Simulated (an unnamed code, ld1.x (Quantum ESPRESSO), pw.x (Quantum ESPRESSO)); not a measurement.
**From atom to crystal: TM potential for hafnium**

* Element: Hf
* Generator: ld1.x (Quantum ESPRESSO) 7.5
* Type: norm-conserving Troullier–Martins (Kleinman–Bylander form)
* Functional: PBEsol
* Relativity: scalar-relativistic
* Frozen core: [Xe] 4f14
* Valence charge: 4
* Reference configuration: 5d2.5 6s1.5 6p0
* Partial waves: 6p (bound, empty): rc 3.25 bohr; 5d (bound): rc 2.50 bohr; 6s (bound): rc 2.35 bohr
* Local potential: the s channel
* Core correction: Bessel-smoothed model core inside 1.55 bohr

Atomic tests: cutoffs needed: 21 Ry and 30 Ry (the cutoffs (Ry, on a coarse ladder) from which the occupation-weighted sum of valence levels, in a spherical-Bessel basis at the reference potential, stays within 10 and 1 mRy of its value at 400 Ry); ghost test: no extra level below or beside the all-electron valence levels (p, d, s, f tested) (spherical-Bessel basis up to 400 Ry, 20 bohr box); largest excitation error: -423 meV (all-electron minus pseudo) for 5d1 6s0 6p0, out of 7 test configurations.

Crystal test: bcc Hf in pw.x 7.5, no spin, 13³ k-points, Fermi–Dirac smearing 0.01 Ry, cutoffs 50/200 Ry. The reference is all-electron LAPW (unnamed code) with the same functional, mesh and smearing; V0 and B0 come from Birch–Murnaghan fits to the pressures at five volumes. Errors are pseudo minus all-electron; Δ is the rms difference of the E(V) curves that follow from these fits, minima aligned, over ±6 % about the mean V0. Mesh and smearing are coarse, so the numbers serve the comparison and aren't converged zero-temperature values; the lattice is a test structure that the element need not adopt.

```tsv
V (Å³/atom)	P all-electron (GPa)	P pseudo (GPa)
20.302	5.88	6.59
20.836	2.84	3.32
21.370	0.10	0.38
21.904	-2.37	-2.26
22.439	-4.60	-4.64
```

All-electron: a0 = 3.497 Å (V0 = 21.39 Å³/atom), B0 = 103.7 GPa.

Pseudopotential: mean pressure error (GPa): +0.31; a0 (Å): 3.500; a0 error (%): +0.08; B0 error (%): +6.3; Δ (meV/atom): 1.5. The largest radius (3.25 bohr) exceeds half the bond length (2.86 bohr), so the spheres overlap, which is one possible source of error among others.

Question: At the middle volume, how do free energy and pressure move when the wave cutoff is lowered (ecutrho kept at four times it)?

Answer:

| cutoff (Ry) | shift of F (meV/atom) | shift of P (GPa) |
| --- | --- | --- |
| 22 | +77.5 | -3.18 |
| 30 | +4.5 | -0.01 |
| 40 | +2.1 | -0.07 |

The run at the middle volume (84 k-points, 7 iterations) took about 5.1 s on one core of a shared host (Neoverse-V1, 64 threads, 503 GiB, load 22).
